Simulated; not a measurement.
The calculation used an electronic-structure code, DFT PBE, scalar-relativistic, plane waves, PAW. All cells share a 420 eV cutoff and Γ-centred k meshes spaced at most about 0.3 Å⁻¹ (about 0.25 or finer for metals, 2π included). Spin is collinear in cells that carry moments; the others ran without spin or lost their moments.

These are static total energies at zero pressure.

Task: Order these relaxed structures of Na2V2Te3 by energy, lowest first, with the energy over the lowest of them.
A.
(no moments)
```
Na V Te
1.0
     5.46264    0.00000    0.00000
    -2.73132    4.73079    0.00000
     0.00000    0.00000    7.31664
Na V Te
2 2 3
Direct
  0.33333 0.66667 0.00000
  0.66667 0.33333 0.00000
  0.00000 0.00000 0.38403
  0.00000 0.00000 0.61597
  0.33333 0.66667 0.50000
  0.66667 0.33333 0.50000
  0.00000 0.00000 0.00000
```

B.
(opposed moments near 1.7 μB)
```
Na V Te
1.0
     4.75209    0.00000    0.00000
    -2.37604    4.11543    0.00000
     0.00000    0.00000   10.41125
Na V Te
2 2 3
Direct
  0.33333 0.66667 0.89331
  0.66667 0.33333 0.10669
  0.33333 0.66667 0.45571
  0.66667 0.33333 0.54429
  0.00000 0.00000 0.50000
  0.33333 0.66667 0.20786
  0.66667 0.33333 0.79214
```

Result: B (0 meV/atom), A (94 meV/atom). Forms: B P-3m1; A P6/mmm. Counting Te atoms around Na and V (those within 1.25 times the shortest such distance or 1.15 times the sum of covalent radii; a plus sign parts nearer from farther groups): B has Na 3+1, V 4; A has Na 3+2, V 1+6. Both come from invented guesses.

These runs have no spin–orbit coupling, which can matter for Te. Another magnetic order may lie lower. Cells relaxed within their symmetry can be saddle points. Some candidate types were left out of the draw beforehand, so a known form may be missing.
